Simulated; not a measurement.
Is this In3Ga2As5 stable against decomposition?

Theory: DFT PBE, scalar-relativistic, plane waves, PAW. All cells share a 420 eV cutoff and Γ-centred k meshes spaced at most about 0.3 Å⁻¹ (about 0.25 or finer for metals, 2π included). No spin polarisation.

Energies over the elements count from the elements' standard structures at the same level, with no fitted energy shifts.

All energies are static (0 K, no zero-point motion). For metals, differences of a few meV/atom aren't resolved. The reference form of As is held partly by dispersion forces, which this level lacks.

The competitors are the elements and 9 reference phases of this chemical system (from databases or known types, among them Ga3As, GaAs, In2GaAs3, In3As, In3Ga, InAs, InGa, InGa3), relaxed at the same level; other known phases may be missing.

The candidate was reached from: In and Ga ordered on zinc blende sites.

```cif
data_structure
_symmetry_space_group_name_H-M 'I-4m2'
_symmetry_Int_Tables_number 119
_cell_length_a 4.2414
_cell_length_b 4.2414
_cell_length_c 30.2218
_cell_angle_alpha 90.000
_cell_angle_beta 90.000
_cell_angle_gamma 90.000
_cell_volume 543.67
loop_
_atom_site_label
_atom_site_type_symbol
_atom_site_symmetry_multiplicity
_atom_site_Wyckoff_symbol
_atom_site_fract_x
_atom_site_fract_y
_atom_site_fract_z
_atom_site_occupancy
In1 In 4 e 0.50000 0.50000 0.10557 1
In2 In 2 a 0.00000 0.00000 0.00000 1
Ga1 Ga 4 e 0.00000 0.00000 0.20420 1
As1 As 4 f 0.50000 0.00000 0.15876 1
As2 As 2 c 0.00000 0.50000 0.25000 1
As3 As 4 f 0.00000 0.50000 0.44721 1
```

The lowest competing mixture at this composition:

```csv
phase,space group,source,share of atoms,ΔE_f (eV/atom)
GaAs,F-43m (No. 216),COD,0.4000,-0.352
InAs,F-43m (No. 216),Materials Project,0.6000,-0.244
```

Question: What are the hull's energy here, the candidate's formation energy and its margin?

Answer: The hull lies at -0.287 eV/atom, the weighted sum of the last column. The candidate has -0.268 eV/atom, which is 19 meV/atom above it. The candidate matches no cell in the subsets of the Crystallography Open Database and the Materials Project at hand. That margin is within the range where metastable phases are often made. Whether it is a true minimum wasn't tested by phonons.
